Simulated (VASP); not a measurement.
# AlN in VASP: single point with PBE+D3(BJ)

Aim: the single point of AlN with PBE+D3(BJ).

Everything below comes from runs of VASP 6.6.1. Logs are shortened: lines on timing, memory, paths and dates and some standing lists are left out, and cuts for length are marked.

## 1. The structure

The cell holds a slab with vacuum, 4 atoms: a = 3.121 Å, b = 3.121 Å, c = 17.500 Å, α = 90.00°, β = 90.00°, γ = 120.00°.

The cell was built by a generator and needn't be a form met in nature.

## 2. Single point, PBE+D3(BJ)

File INCAR:

```
SYSTEM = AlN
  PREC = Accurate
  ENCUT = 520
  EDIFF = 1E-6
  ISMEAR = 0
  SIGMA = 0.05
  LREAL = .False.
  LASPH = .True.
  NELM = 100
  ALGO = Normal
  ISIF = 2
  LWAVE = .False.
  LCHARG = .False.
  LDIPOL = .True.
  IDIPOL = 3
  DIPOL = 0.5 0.5 0.348
  GGA = PE
  IVDW = 12
  NBANDS = 16
```

File KPOINTS:

```
regular mesh
0
Gamma
  9 9 1
  0 0 0
```

File POSCAR:

```
AlN
1.0
    3.1214342503      0.0000000000      0.0000000000
   -1.5607171252      2.7032413570      0.0000000000
    0.0000000000      0.0000000000     17.5000000000
Al N
2 2
Direct
    0.3333333333      0.6666666667      0.2590014381
    0.3333333333      1.1666666666      0.4371395841
    0.6666666667      0.3333333334      0.2571428571
    0.0000000000      1.5000000000      0.4390090694
```

Potentials or basis: VASP PAW PBE potentials, release 64 (Al, N).

The run is started by

```sh
> cat potpaw_PBE.64/Al/POTCAR potpaw_PBE.64/N/POTCAR > POTCAR
> mpirun -np 1 vasp_std > vasp.out
```

OUTCAR:

```text
SYSTEM = AlN
   PREC = Accurate
   ENCUT = 520
   EDIFF = 1E-6
   ISMEAR = 0
   LREAL = .False.
   LASPH = .True.
   NELM = 100
   ISIF = 2
   GGA = PE
   IVDW = 12
 IVDW          = 12

 ion  position               nearest neighbor table
   1  0.333  0.667  0.259-   3 1.80   3 1.80   3 1.80
   2  0.333  0.167  0.437-   4 1.80   4 1.80   4 1.80
   3  0.667  0.333  0.257-   1 1.80   1 1.80   1 1.80
   4  0.000  0.500  0.439-   2 1.80   2 1.80   2 1.80

  LATTYP: Found a hexagonal cell.
 ALAT       =     3.1214342503
 C/A-ratio  =     5.6063971228

  Lattice vectors:

 A1 = (   3.1214342503,   0.0000000000,   0.0000000000)
 A2 = (  -1.5607171252,   2.7032413570,   0.0000000000)
 A3 = (   0.0000000000,   0.0000000000,  17.5000000000)

Analysis of symmetry for initial positions (statically):
=====================================================================
 Subroutine PRICEL returns:
 Original cell was already a primitive cell.

 Routine SETGRP: Setting up the symmetry group for a
 hexagonal supercell.

 Subroutine GETGRP returns: Found  2 space group operations
 (whereof  2 operations were pure point group operations)
 out of a pool of 24 trial point group operations.

The static configuration has the point symmetry C_1h.

Analysis of symmetry for dynamics (positions and initial velocities):
=====================================================================
 Subroutine PRICEL returns:
 Original cell was already a primitive cell.

 Routine SETGRP: Setting up the symmetry group for a
 hexagonal supercell.

 Subroutine GETGRP returns: Found  2 space group operations
 (whereof  2 operations were pure point group operations)
 out of a pool of 24 trial point group operations.

The dynamic configuration has the point symmetry C_1h.

 Subroutine INISYM returns: Found  2 space group operations
 (whereof  2 operations are pure point group operations),
 and found     1 'primitive' translations

----------------------------------------------------------------------------------------

                                     Primitive cell

  volume of cell :     147.6648

  direct lattice vectors                    reciprocal lattice vectors
     3.121434250  0.000000000  0.000000000     0.320365550  0.184963136  0.000000000
    -1.560717125  2.703241357  0.000000000     0.000000000  0.369926273  0.000000000
     0.000000000  0.000000000 17.500000000     0.000000000  0.000000000  0.057142857

  length of vectors
     3.121434250  3.121434250 17.500000000     0.369926273  0.369926273  0.057142857

  position of ions in fractional coordinates (direct lattice)
     0.333333333  0.666666667  0.259001438
     0.333333333  0.166666667  0.437139584
     0.666666667  0.333333333  0.257142857
     0.000000000  0.500000000  0.439009069

  ion indices of the primitive-cell ions
   primitive index   ion index
                 1           1
                 2           2
                 3           3
                 4           4

----------------------------------------------------------------------------------------

 KPOINTS: regular mesh

Automatic generation of k-mesh.
 Grid dimensions read from file:
 generate k-points for:    9    9    1

 Generating k-lattice:

  Cartesian coordinates                     Fractional coordinates (reciprocal lattice)
     0.035596172  0.020551460  0.000000000     0.111111111  0.000000000  0.000000000
     0.000000000  0.041102919  0.000000000     0.000000000  0.111111111  0.000000000
     0.000000000  0.000000000  0.057142857     0.000000000  0.000000000  1.000000000

  Length of vectors
     0.041102919  0.041102919  0.057142857

  Shift w.r.t. Gamma in fractional coordinates (k-lattice)
     0.000000000  0.000000000  0.000000000

 Subroutine IBZKPT returns following result:
 ===========================================

 Found     25 irreducible k-points:

 Following reciprocal coordinates:
            Coordinates               Weight
  0.000000  0.000000  0.000000      1.000000
  0.111111  0.000000  0.000000      2.000000
  0.000000  0.111111  0.000000      4.000000
  0.222222  0.000000  0.000000      2.000000
  0.000000  0.222222  0.000000      4.000000
  0.333333  0.000000  0.000000      2.000000
[... 16 lines left out ...]
 -0.222222 -0.444444  0.000000      4.000000
  0.444444  0.333333  0.000000      4.000000
   k-points           NKPTS =     25   k-points in BZ     NKDIM =     25   number of bands    NBANDS=     16
   number of dos      NEDOS =    301   number of ions     NIONS =      4
   total plane-waves  NPLWV =  80640
   dimension x,y,z NGX =    24 NGY =   24 NGZ =  140
   dimension x,y,z NGXF=    48 NGYF=   48 NGZF=  280
   ions per type =               2   2
   NGX,Y,Z   is equivalent  to a cutoff of  12.78, 12.78, 13.30 a.u.
   NGXF,Y,Z  is equivalent  to a cutoff of  25.56, 25.56, 26.60 a.u.
 SYSTEM =  AlN
   PREC   = accura    normal or accurate (medium, high low for compatibility)
   ISTART =      0    job   : 0-new  1-cont  2-samecut
   ICHARG =      2    charge: 1-file 2-atom 10-const
   ISPIN  =      1    spin polarized calculation?
   LNONCOLLINEAR =      F non collinear calculations
   LSORBIT =      F    spin-orbit coupling
   LASPH  =      T    aspherical Exc in radial PAW
   ENCUT  =  520.0 eV  38.22 Ry    6.18 a.u.   5.80  5.80 32.54*2*pi/ulx,y,z
   NELM   =    100;   NELMIN=  2; NELMDL= -5     # of ELM steps
   EDIFF  = 0.1E-05   stopping-criterion for ELM
   LREAL  =      F    real-space projection
   EDIFFG = 0.1E-04   stopping-criterion for IOM
   NSW    =      0    number of steps for IOM
   IBRION =     -1    ionic relax: 0-MD 1-quasi-New 2-CG
   NFREE  =      0    steps in history (QN), initial steepest desc. (CG)
   ISIF   =      2    stress and relaxation
   ISYM   =      2    0-nonsym 1-usesym 2-fastsym
   POTIM  = 0.5000    time-step for ionic-motion
   TEBEG  =    0.0;   TEEND  =   0.0 temperature during run
   PSTRESS=    0.0 pullay stress
   NELECT =      16.0000    total number of electrons
   NUPDOWN=      -1.0000    fix difference up-down
   EMIN   =  10.00;   EMAX   =-10.00  energy-range for DOS
   EFERMI =   0.00;   METHOD = LEGACY
   ISMEAR =     0;   SIGMA  =   0.05  broadening in eV -4-tet -1-fermi 0-gaus
   EFERMI_NEDOS =   21; number of points for ismear=-14 and -15
   IALGO  =     38    algorithm
   IMIX   =      4    mixing-type and parameters
     AMIX     =   0.40;   BMIX     =  1.00
     AMIX_MAG =   1.60;   BMIX_MAG =  1.00
  volume/ion in A,a.u.               =      36.92       249.12
  Fermi-wavevector in a.u.,A,eV,Ry     =   0.780469  1.474873  8.287748  0.609132
  Thomas-Fermi vector in A             =   1.883787
   LORBIT       =      0    0 simple, 1 ext, 2 COOP (PROOUT), +10 PAW based schemes
   GGA     = PE    functional components
   LHFCALC =     F    Hartree Fock is set to
   AEXX    =    0.0000 exact exchange contribution
   IVDW    =    12    specifies the selected vdW correction
   LEPSILON=     F    determine dielectric tensor
   LRPA    =     F    only Hartree local field effects (RPA)
 non-spin polarized calculation
 Gauss-broadening in eV      SIGMA  =   0.05
  energy-cutoff  :      520.00
  volume of cell :      147.66
 maximum number of plane-waves:      4006
   NGX = 11   NGY = 11   NGZ = 65

 dipolmoment           0.000000      0.000000     -0.000156 electrons x Angstroem

 number of electron      15.9999999 magnetization

 dipolmoment           0.000000      0.000000      0.000083 electrons x Angstroem

 Free energy of the ion-electron system (eV)
  ---------------------------------------------------
  ext. energy  EPLUGINS =         0.00000000
  ---------------------------------------------------
  free energy    TOTEN  =       -27.75081243 eV

  energy without entropy =      -27.75081243  energy(sigma->0) =      -27.75081243

 E-fermi :  -1.6461     XC(G=0):  -4.1250

 val. band max:       -1.9442908179   @ k =  -0.2222  -0.4444   0.0000
 cond. band min:       0.4733420677   @ k =   0.0000   0.0000   0.0000
 fundamental gap:      2.4176328856
 Fermi energy:        -1.6460918490

 k-point     1 :       0.0000    0.0000    0.0000
  band No.  band energies     occupation
      1     -16.0978      2.00000
      2     -15.7847      2.00000
      3      -5.4586      2.00000
      4      -3.5572      2.00000
      5      -2.9543      2.00000
      6      -2.9443      2.00000
[... 8 lines left out ...]
     15       6.3171      0.00000
     16       8.2018      0.00000

 k-point     2 :       0.1111    0.0000    0.0000
  band No.  band energies     occupation
      1     -15.9602      2.00000
      2     -15.6575      2.00000
      3      -5.2932      2.00000
      4      -3.7243      2.00000
      5      -3.5421      2.00000
      6      -3.2654      2.00000
[... 8 lines left out ...]
     15       6.3735      0.00000
     16       7.9817      0.00000

 k-point     3 :       0.0000    0.1111    0.0000
  band No.  band energies     occupation
      1     -15.9609      2.00000
      2     -15.6567      2.00000
      3      -5.2915      2.00000
      4      -3.6889      2.00000
      5      -3.5761      2.00000
      6      -3.2741      2.00000
[... 8 lines left out ...]
     15       6.3382      0.00000
     16       8.2880      0.00000

 k-point     4 :       0.2222    0.0000    0.0000
  band No.  band energies     occupation
      1     -15.5795      2.00000
      2     -15.3103      2.00000
      3      -5.2027      2.00000
      4      -4.8480      2.00000
      5      -4.4879      2.00000
      6      -3.3245      2.00000
[... 8 lines left out ...]
     15       6.6620      0.00000
     16       7.1220      0.00000

 k-point     5 :       0.0000    0.2222    0.0000
  band No.  band energies     occupation
      1     -15.5833      2.00000
      2     -15.3067      2.00000
      3      -5.1819      2.00000
      4      -4.8037      2.00000
      5      -4.5545      2.00000
      6      -3.2766      2.00000
[... 8 lines left out ...]
     15       6.5706      0.00000
     16       7.0997      0.00000

 k-point     6 :       0.3333    0.0000    0.0000
  band No.  band energies     occupation
      1     -15.0682      2.00000
      2     -14.8623      2.00000
      3      -6.3582      2.00000
      4      -6.0613      2.00000
      5      -3.8494      2.00000
      6      -3.5834      2.00000
[... 8 lines left out ...]
     15       6.4891      0.00000
     16       7.5955      0.00000
[... 267 lines left out ...]
 k-point    21 :      -0.2222    0.4444    0.0000
  band No.  band energies     occupation
      1     -14.8422      2.00000
      2     -14.6340      2.00000
      3      -6.3697      2.00000
      4      -6.0818      2.00000
      5      -4.5179      2.00000
      6      -4.3792      2.00000
[... 8 lines left out ...]
     15       7.0205      0.00000
     16       7.2849      0.00000

 k-point    22 :       0.3333    0.2222    0.0000
  band No.  band energies     occupation
      1     -14.5078      2.00000
      2     -14.3879      2.00000
      3      -6.7180      2.00000
      4      -6.3997      2.00000
      5      -5.1488      2.00000
      6      -4.8674      2.00000
[... 8 lines left out ...]
     15       7.7840      0.00000
     16       8.0237      0.00000

 k-point    23 :      -0.2222   -0.4444    0.0000
  band No.  band energies     occupation
      1     -14.5284      2.00000
      2     -14.3676      2.00000
      3      -6.7141      2.00000
      4      -6.3770      2.00000
      5      -5.1266      2.00000
      6      -4.9086      2.00000
[... 8 lines left out ...]
     15       7.5896      0.00000
     16       8.0754      0.00000

 k-point    24 :       0.4444    0.3333    0.0000
  band No.  band energies     occupation
      1     -14.5217      2.00000
      2     -14.3741      2.00000
      3      -6.7371      2.00000
      4      -6.3536      2.00000
      5      -5.1597      2.00000
      6      -4.8808      2.00000
[... 8 lines left out ...]
     15       7.7617      0.00000
     16       8.0721      0.00000

 [... further k-points ...]

------------------------ aborting loop because EDIFF is reached ----------------------------------------

 vacuum level on the upper side and lower side of the slab       (xc-potential included)        -0.137        -0.139

 Edisp (eV)   -0.57764

 E8    (eV) :    -0.2353

  FORCE on cell =-STRESS in cart. coord.  units (eV):
  Direction    XX          YY          ZZ          XY          YZ          ZX
  --------------------------------------------------------------------------------------
  -------------------------------------------------------------------------------------
  Total       0.08744     0.05205    -0.02791     0.03065     0.58262     1.00913
  in kB       0.94874     0.56479    -0.30285     0.33251     6.32152    10.94920
  external pressure =        0.40 kB  Pullay stress =        0.00 kB

 VOLUME and BASIS-vectors are now :
 -----------------------------------------------------------------------------
  energy-cutoff  :      520.00
  volume of cell :      147.66
      direct lattice vectors                 reciprocal lattice vectors
     3.121434250  0.000000000  0.000000000     0.320365550  0.184963136  0.000000000
    -1.560717125  2.703241357  0.000000000     0.000000000  0.369926273  0.000000000
     0.000000000  0.000000000 17.500000000     0.000000000  0.000000000  0.057142857

 POSITION                                       TOTAL-FORCE (eV/Angst)
 -----------------------------------------------------------------------------------
     -0.00000      1.80216      4.53253        -0.053337     -0.030794     -0.000483
      0.78036      0.45054      7.64994         0.053352      0.030803      0.001643
      1.56072      0.90108      4.50000        -0.264974     -0.152983     -0.000255
     -0.78036      1.35162      7.68266         0.264959      0.152974     -0.000905
 -----------------------------------------------------------------------------------
    total drift:                               -0.000003     -0.000002      0.000018

  FREE ENERGIE OF THE ION-ELECTRON SYSTEM (eV)
  ---------------------------------------------------
  free  energy   TOTEN  =       -28.3284539006 eV

  energy  without entropy=      -28.3284539006  energy(sigma->0) =      -28.32845390

 vacuum level on the upper side and lower side of the slab         3.199         3.202
```

Wall time 73 s (1 thread of Intel Xeon Platinum 8488C (Sapphire Rapids), shared host); peak memory 0.28 GiB.

What came out:

* Free energy: -28.3285 eV
* Largest force: 0.306 eV/Å
* Band gap on the k mesh: 2.42 eV, indirect (least direct gap 3.39 eV)
* Dispersion energy per atom: -0.144 eV

Forces on the atoms (eV/Å):
```
Al  -0.053 -0.031  0.000
Al   0.053  0.031  0.002
N   -0.265 -0.153  0.000
N    0.265  0.153 -0.001
```

Expect the measured gap to be larger: semilocal functionals such as PBE lack the derivative discontinuity.
